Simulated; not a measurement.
Method: DFT PBE, scalar-relativistic, plane waves, PAW. All cells share a 420 eV cutoff and Γ-centred k meshes spaced at most about 0.3 Å⁻¹ (about 0.25 or finer for metals, 2π included). No spin polarisation.

Each guess is relaxed in cell and atoms at zero pressure, on a coarse mesh first where it starts far from rest and then on a converged one. The steps can't lower the symmetry of the start, but it can rise. Energies are static (0 K, no zero-point motion).

Two unrelaxed guesses for GaSbTe₄:

A.

```
CELL_PARAMETERS angstrom
4.35951 0.00000 0.00000
0.00000 4.35951 0.00000
0.00000 0.00000 11.37098
ATOMIC_POSITIONS crystal
Ga 0.00000 0.00000 0.00000
Sb 0.00000 0.00000 0.50000
Te 0.50000 0.00000 0.50000
Te 0.00000 0.50000 0.50000
Te 0.00000 0.00000 0.17962
Te 0.00000 0.00000 0.82038
```

B.

```
CELL_PARAMETERS angstrom
0.00000 4.51367 4.51367
4.51367 0.00000 4.51367
4.51367 4.51367 0.00000
ATOMIC_POSITIONS crystal
Ga 0.75000 0.75000 0.75000
Sb 0.50000 0.50000 0.50000
Te 0.62379 0.12540 0.12540
Te 0.12540 0.62379 0.12540
Te 0.12540 0.12540 0.62379
Te 0.12540 0.12540 0.12540
```

Question: Where do they end, and which end is lower?

Answer: B ends lower, by 58 meV/atom. A: P4/mmm at 36.0 Å³/atom → P4/mmm at 62.5 Å³/atom; B: F-43m at 30.7 Å³/atom → F-43m at 30.6 Å³/atom. Counting Sb or Te atoms around Ga (for each partner element, those within 1.25 times its shortest distance or 1.15 times the sum of covalent radii, where it is the nearest in units of that sum or under 1.3; the shortest distance is added where it exceeds 1.18 times the sum of covalent radii), the end of A has Ga 2 and the end of B has Ga 12 from 3.7 Å. End of A. Conventional cell: a = 5.778 Å, c = 11.233 Å. Ga is surrounded by 2 Te at 2.45 Å; Sb is surrounded by 4 Te at 2.89 Å and 2 Te at 3.17 Å; around Te on a site of symmetry mmm lie 2 Sb at 2.89 Å; 1 more site not described. End of B. Conventional cell: a = 9.027 Å. Ga has 12 Te at 3.74 Å and 4 Sb at 3.91 Å (long against covalent radii, as for large ions); Sb is surrounded by 12 Te at 3.74 Å and 4 Ga at 3.91 Å; around Te lie 6 Te at 3.18–3.20 Å, 3 Sb at 3.74 Å and 3 Ga at 3.74 Å.

Ends held by symmetry can be saddle points. Neither end is the lowest form computed: that has space group P4/mmm (No. 123) and lies 0.35 eV/atom below the better end. Even the lowest of the cells shown lies +0.47 eV/atom against the elements. Spin–orbit coupling, which can matter for Sb and Te, is left out. Some types were kept out of the candidates beforehand, so the set may lack a known form.
